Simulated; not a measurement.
**ThSi2 (AlB2 type): a single-point run**

Aim: a sound single-point run of ThSi2 (AlB2 type). The structure is shown as the input types it.

Computed with an electronic-structure code (DFT PBE, scalar-relativistic, plane waves, PAW, unless a step's input says otherwise).

2 further runs of the same task are left out: 2 set aside as unsound or not needed.

## (1) The starting structure

Symmetry: P6/mmm, No. 191, hexagonal system. The conventional cell has a = 4.125 Å, b = 4.125 Å, c = 4.165 Å, α = 90.00°, β = 90.00°, γ = 120.00°. Th (site symmetry 6/mmm) has 12 Si at 3.16 Å as nearest neighbours. Si (site symmetry -6m2) is surrounded by 3 Si at 2.38 Å and 6 Th at 3.16 Å.

As a file:

```cif
data_structure
_symmetry_space_group_name_H-M 'P6/mmm'
_symmetry_Int_Tables_number 191
_cell_length_a 4.1251
_cell_length_b 4.1251
_cell_length_c 4.1649
_cell_angle_alpha 90.000
_cell_angle_beta 90.000
_cell_angle_gamma 120.000
_cell_volume 61.38
loop_
_atom_site_label
_atom_site_type_symbol
_atom_site_symmetry_multiplicity
_atom_site_Wyckoff_symbol
_atom_site_fract_x
_atom_site_fract_y
_atom_site_fract_z
_atom_site_occupancy
Th1 Th 1 a 0.00000 0.00000 0.00000 1
Si1 Si 2 d 0.33333 0.66667 0.50000 1
```

## (2) The run

input.yaml

```yaml
crystal:
  lattice:
    - [4.125075496717, -2.886762460887e-11, 0.0]
    - [-2.062537748333, 3.5724201727, 0.0]
    - [0.0, 0.0, 4.1649437092]
  atoms:
    - { symbol: Th, position: [0.0, 0.0, 0.0] }
    - { symbol: Si, position: [0.3333333333333, 0.6666666666667, 0.5] }
    - { symbol: Si, position: [0.6666666666667, 0.3333333333333, 0.5] }
basis:
  ecutwfc: 420
  ecutrho_ratio: 4
kpoints:
  mp_grid: { grid: [10, 10, 8] }
hamiltonian:
  xc: pbe
scf:
  occupations: { method: gaussian, width: 0.05 }
  convergence: { dr2_threshold: -1.0e-06 }
  max_iter: 60
output:
  forces: true
  stress: true
```

Run with:

```sh
$ dft run input.yaml --threads 2 --pin off --max-ram 2662MiB --backend cpu --events-out ev --progress --plain --runs-dir out
```

Q: Will this input give a usable result? If not, why, and what should change?

Nothing was computed: the input was turned down at the start. Its message: «invalid value for `scf.convergence.dr2_threshold`: must be finite and > 0; got -0.000001 eV»

In the input, scf.convergence.dr2_threshold is -1.0e-06. A value lies outside the range that the key allows.

Remedy: delete scf.convergence.dr2_threshold (the default then holds).
